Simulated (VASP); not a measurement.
A run of VASP 6.6.1 is set up as follows.

Contents of INCAR:

```
ALGO = Fast
EDIFF = 1E-7
ENCUT = 450
GGA = PE
ISIF = 2
ISMEAR = 0
LASPH = T
LCHARG = T
LELF = T
LREAL = F
LVACPOTAV = T
LVHAR = T
LWAVE = F
NELM = 100
PREC = Accurate
SIGMA = 0.05
```

File KPOINTS:

```
k-points
0
Gamma
  8 8 1
```

Contents of POSCAR:

```
Si2HC2
1.0
    3.0800000000      0.0000000000      0.0000000000
   -1.5400000000      2.6673580000      0.0000000000
    0.0000000000      0.0000000000     23.7900000000
C Si H
4 4 2
Direct
    0.0000000000      1.0000000000      0.3199290000
    0.3333330000      0.6666670000      0.4246750000
    0.6666670000      0.3333330000      0.5314490000
    0.3333330000      0.6666670000      0.6377620000
    0.3333330000      0.6666670000      0.3450340000
    0.6666670000      0.3333330000      0.4515300000
    0.3333330000      0.6666670000      0.5580230000
    0.0000000000      1.0000000000      0.6639060000
    0.0000000000      1.0000000000      0.7404630298
    0.0000000000      1.0000000000      0.2734260000
```

Potentials or basis: VASP PAW PBE potentials, release 64 (C, Si, H).

Command:

```sh
$ cat potpaw_PBE.64/C/POTCAR potpaw_PBE.64/Si/POTCAR potpaw_PBE.64/H/POTCAR > POTCAR
$ mpirun -np 1 vasp_std > vasp.out
```

(1) Estimate the band gap on the k mesh.

(2) Estimate the largest force.

Results:

(1) 2.54 eV, indirect (least direct gap 3.69 eV).

(2) 2.701 eV/Å.

Time and hardware: the PBE single point behind this (10 atoms in its input) took 52 s (wall time) on one MPI rank of Intel Xeon Platinum 8488C (Sapphire Rapids). The host was shared with other jobs.
